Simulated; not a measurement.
Al4SbP3, ordered on the zincblende lattice (Amm2) with 8 atoms a cell at its r2SCAN geometry, run at 2 levels of theory. Values at 0 K without nuclear motion; no magnetic order is allowed, and the phase may be a hypothetical one.

The PBE+SOC input:
```yaml
crystal:
  lattice:
    - [3.9936098012, 0.0, 0.0]
    - [0.0, 4.0002142043, 5.6522950535]
    - [0.0, -4.0002142043, 5.6522950535]
  atoms:
    - { symbol: P, position: [0.0, 0.0004045382, 0.0004045382] }
    - { symbol: P, position: [0.5, -0.0018131903, 0.5012285414] }
    - { symbol: P, position: [0.5, 0.5012285414, -0.0018131903] }
    - { symbol: Sb, position: [0.0, 0.5008051469, 0.5008051469] }
    - { symbol: Al, position: [0.5, 0.8767041143, 0.8767041143] }
    - { symbol: Al, position: [0.0, 0.8963265663, 0.3671623359] }
    - { symbol: Al, position: [0.0, 0.3671623359, 0.8963265663] }
    - { symbol: Al, position: [0.5, 0.3591819475, 0.3591819475] }
kpoints:
  mp_grid: { grid: [6, 4, 4] }
  band_path:
    path:
      - [0.0, 0.0, 0.0]
      - [0.0, 0.5, 0.5]
      - [0.0, 0.6247848565, 0.3752151435]
      - [0.0, 0.3752151435, -0.3752151435]
      - [0.5, 0.0, 0.0]
      - [0.5, 0.3752151435, -0.3752151435]
      - [0.5, 0.6247848565, 0.3752151435]
      - [0.5, 0.5, 0.5]
      - [0.0, 0.5, 0.0]
    npoints: 1
hamiltonian:
  xc: pbe
scf:
  occupations: { method: fermi_dirac, width: 0.02 }
  n_extra_bands: 12
magnetization:
  noncollinear: true
  spin_orbit: true
output:
  forces: true
  stress: true
  eigenvalues: true
```

Main results, then, where recorded, the levels near the gap in eV from the Fermi energy (columns number the bands from 0), one row a point of the path (Γ, Y, C₀, Σ₀, Z, A₀, E₀, T, S):
```
Crystal: 8 atoms, lattice volume = 180.594 Å³
Symmetry: 4 space group operations + 4 with time reversal
Magnetic group: BNS 38.188 (UNI 286)
```
```
Basis set: ecut = 420 eV, 3559 PW (Γ)
k-points: 28 of 96 (time reversal used)
SCF converged after 8 iterations
Free energy (F): -10907.539571 eV
Fermi energy:    6.372030 eV
--- Forces (eV/Å), atoms counted from 1 ---
  atom   1  P       0.00000      0.00000    -0.02109
  atom   2  P       0.00000    -0.03681      0.00012
  atom   3  P       0.00000      0.03681      0.00012
  atom   4  Sb      0.00000      0.00000      0.02121
  atom   5  Al      0.00000      0.00000    -0.00135
  atom   6  Al      0.00000      0.04536      0.03326
  atom   7  Al      0.00000    -0.04536      0.03326
  atom   8  Al      0.00000      0.00000    -0.06553
--- Stress (GPa, compression-positive) ---
        1.294594       0.000000       0.000000
        0.000000       1.315679       0.000000
        0.000000       0.000000       1.298355
  P = ⅓ Tr σ = 1.3029 GPa (13.029 kbar)
```
```tsv
band_34	band_35	band_36	band_37	band_38	band_39	band_40	band_41	band_42	band_43	band_44	band_45	band_46	band_47
-1.845	-1.845	-0.937	-0.937	-0.650	-0.650	-0.199	-0.199	0.316	0.316	0.865	0.865	1.111	1.111
-2.481	-2.481	-2.293	-2.293	-1.903	-1.903	-0.820	-0.820	1.409	1.409	1.465	1.465	2.117	2.117
-2.554	-2.534	-2.210	-2.194	-2.095	-1.981	-0.712	-0.701	1.555	1.556	1.745	1.750	1.952	1.954
-2.554	-2.534	-2.210	-2.194	-2.095	-1.981	-0.712	-0.701	1.555	1.556	1.745	1.750	1.952	1.954
-3.708	-3.708	-3.440	-3.440	-2.306	-2.306	-1.439	-1.439	2.083	2.083	2.642	2.642	2.989	2.989
-2.885	-2.881	-2.137	-2.068	-1.880	-1.872	-1.739	-1.670	0.572	0.574	0.985	0.988	1.359	1.359
-2.885	-2.881	-2.137	-2.068	-1.880	-1.872	-1.739	-1.670	0.572	0.574	0.985	0.988	1.359	1.359
-2.258	-2.258	-1.790	-1.790	-1.547	-1.547	-1.206	-1.206	0.199	0.199	0.687	0.687	0.811	0.811
-1.936	-1.936	-1.898	-1.898	-1.057	-1.057	-0.506	-0.506	1.234	1.234	1.419	1.419	1.503	1.503
```

PBE+SOC gives an indirect gap of 0.40 eV, from Γ to T; the least direct gap is 0.51 eV at Γ.

**Question.** In the first input these blocks are replaced (the band path and keys that only write files left aside):
```yaml
kpoints:
  mp_grid: { grid: [4, 2, 2] }
hamiltonian:
  xc: pbe0
scf:
  occupations: { method: fixed }
  n_extra_bands: 6
```
(magnetization left out)
What comes out?

**Answer.**
```
Basis set: ecut = 420 eV, 3559 PW (Γ)
k-points: 9 of 16
Exchange kernel: α = 0.2500, full range, Wigner–Seitz truncation, v(0) = 6954.9603 eV·Å³, q-mesh 4×2×2
hybrid outer 1: dexx = +2.215e-2 eV, tail = 3.97e-5 eV
hybrid outer 2: dexx = +3.075e-6 eV, tail = 9.56e-9 eV, Δε = 2.71e-3 eV, ΔF = 3.72e-3 eV/Å
hybrid SCF converged: 2 outer / 14 inner (+5 warm-up)
Free energy (F): -10913.188126 eV
Fermi energy:    5.394897 eV
--- Forces (eV/Å), atoms counted from 1 ---
  atom   1  P       0.00000      0.00000      0.01864
  atom   2  P       0.00000      0.00110      0.01629
  atom   3  P       0.00000    -0.00110      0.01629
  atom   4  Sb      0.00000      0.00000      0.02414
  atom   5  Al      0.00000      0.00000    -0.01242
  atom   6  Al      0.00000    -0.01595    -0.03067
  atom   7  Al      0.00000      0.01595    -0.03067
  atom   8  Al      0.00000      0.00000    -0.00159
--- Stress (GPa, compression-positive) ---
        0.017139       0.000000       0.000000
        0.000000      -0.093441       0.000000
        0.000000       0.000000      -0.649077
  P = ⅓ Tr σ = -0.2418 GPa (-2.418 kbar)
```
```tsv
band_17	band_18	band_19	band_20	band_21	band_22	band_23
-1.754	-0.582	-0.513	0.000	1.847	2.511	2.769
-2.451	-2.252	-1.793	-0.633	3.046	3.076	3.843
-2.455	-2.137	-1.902	-0.499	3.200	3.398	3.614
-2.455	-2.137	-1.902	-0.499	3.200	3.398	3.614
-3.795	-3.498	-2.265	-1.297	3.812	4.349	4.679
-2.873	-1.889	-1.823	-1.612	2.092	2.526	2.987
-2.873	-1.889	-1.823	-1.612	2.092	2.526	2.987
-2.216	-1.639	-1.401	-1.100	1.700	2.205	2.430
-1.829	-1.814	-0.820	-0.309	2.862	3.090	3.162
```
The PBE0 gap is indirect, 1.70 eV (Γ to T), below the direct gap of 1.85 eV at Γ. With the atoms held, the mean pressure is -0.2 GPa (compression positive). (The program warns that its thresholds are loose for a hybrid's stress.)

The hybrids run on coarser meshes, which limits their stresses and small splittings of levels.

Totals of different functionals, or with and without spin-orbit coupling, can't be compared.

Only the levels marked +SOC include spin-orbit coupling.

The meshes of the hybrids are coarse, so their gaps aren't converged to the digits shown.

Time and hardware: 5 timed runs behind this (inputs of 8 atoms) took 8.1 to 36 s of wall time each (median 25 s), on 2 threads of AMD EPYC 7R13 (Zen 3), plus one NVIDIA H100 GPU for 2 of the runs. Of these: PBE band structure, 15 s on 2 threads; PBE0 single point, 25 s on one NVIDIA H100 GPU, with 2 threads; PBE relaxation, 32 s on 2 threads; r2SCAN relaxation, 36 s on 2 threads. Launch command of the longest: `dft run input.yaml --threads 2 --pin off --max-ram 20275MiB --backend cpu --events-out ev --progress --plain --runs-dir out`. The times give a sense of scale, and aren't a controlled comparison. The hosts were shared, so the times are rough. The program was a development build.
